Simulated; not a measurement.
KZnCl3 in 4 trial structures

KZnCl3 was placed in 4 structures, borrowed from other compounds or built from prototypes, and relaxed with PBEsol and then r2SCAN+rVV10 in a PAW code, symmetry kept. Energies are static, from a final single point; gaps are the least over its mesh and special points. Computed values alone, no measurements; non-magnetic cells, some hypothetical.

```tsv
start	ends in	volume (Å³/atom)	energy, r2SCAN+rVV10 (meV/atom)	gap, r2SCAN+rVV10 (eV)	shaken (PBEsol)
cubic perovskite	Pm-3m	23.08	15	2.32	returns (10 atoms)
SrTiO3 type (No. 140)	I4/mcm	22.77	5	2.87	not tested
NaNbO3 type (No. 148)	R-3	25.32	41	4.87	not tested
NaFeF3 type (No. 63)	Cmcm	22.33	0	4.07	not tested
```
Energies count from the lowest cell; the last column tells what a randomly displaced small cell does when relaxed without symmetry, which tests only the distortions that fit it.

The two lowest cells, from NaFeF3 type (No. 63) and SrTiO3 type (No. 140), differ by 5 meV an atom, too little for a functional to decide. Other structures, not tried here, could lie lower.

The cells in order of energy (the first three):
- NaFeF3 type (No. 63): Cmcm, 22.33 Å³ an atom. K is surrounded by 8 Cl at 3.10–3.18 Å; Zn is surrounded by 6 Cl at 2.46–2.49 Å; Cl is surrounded by 2 Zn at 2.46 Å and 2 K at 3.10 Å; Cl is surrounded by 2 Zn at 2.49 Å and 3 K at 3.14–3.18 Å.
- SrTiO3 type (No. 140): I4/mcm, 22.77 Å³ an atom. K is surrounded by 8 Cl at 3.15–3.37 Å; Zn is surrounded by 6 Cl at 2.43–2.51 Å; Cl is surrounded by 2 Zn at 2.43 Å and 2 K at 3.15 Å; Cl is surrounded by 2 Zn at 2.51 Å and 4 K at 3.37 Å.
- cubic perovskite: Pm-3m, 23.08 Å³ an atom. K has 12 Cl at 3.44 Å; Zn has 6 Cl at 2.43 Å; Cl has 2 Zn at 2.43 Å and 4 K at 3.44 Å.

The lowest symmetric cell:
```yaml
crystal:
  lattice:
    - [1.84092, -6.42152, 0.00000]
    - [1.84092, 6.42152, 0.00000]
    - [0.00000, 0.00000, 9.44279]
  atoms:
    - { symbol: K, position: [0.25277, 0.74723, 0.75000] }
    - { symbol: K, position: [0.74723, 0.25277, 0.25000] }
    - { symbol: Zn, position: [0.00000, 0.00000, 0.00000] }
    - { symbol: Zn, position: [0.00000, 0.00000, 0.50000] }
    - { symbol: Cl, position: [0.94704, 0.05296, 0.75000] }
    - { symbol: Cl, position: [0.05296, 0.94704, 0.25000] }
    - { symbol: Cl, position: [0.37364, 0.62636, 0.04339] }
    - { symbol: Cl, position: [0.62636, 0.37364, 0.95661] }
    - { symbol: Cl, position: [0.37364, 0.62636, 0.45661] }
    - { symbol: Cl, position: [0.62636, 0.37364, 0.54339] }
```

Wall time of the runs with 5 to 10 atoms in the input: r2SCAN+rVV10 single point (4 runs), 8.6 to 37 s each; PBEsol relaxation (5 runs), 12 to 60 s each; r2SCAN+rVV10 relaxation (4 runs), 19 s to 1.9 min each. They ran on 2 to 4 threads of Arm Neoverse V1 or Arm Neoverse V2. Launch command of the longest: `dft run input.yaml --threads 4 --pin off --max-ram 4608MiB --backend cpu --events-out ev --progress --plain --runs-dir out`. The times give a sense of scale, and aren't a controlled comparison. The hosts were shared, so the times are rough. The program was a development build.
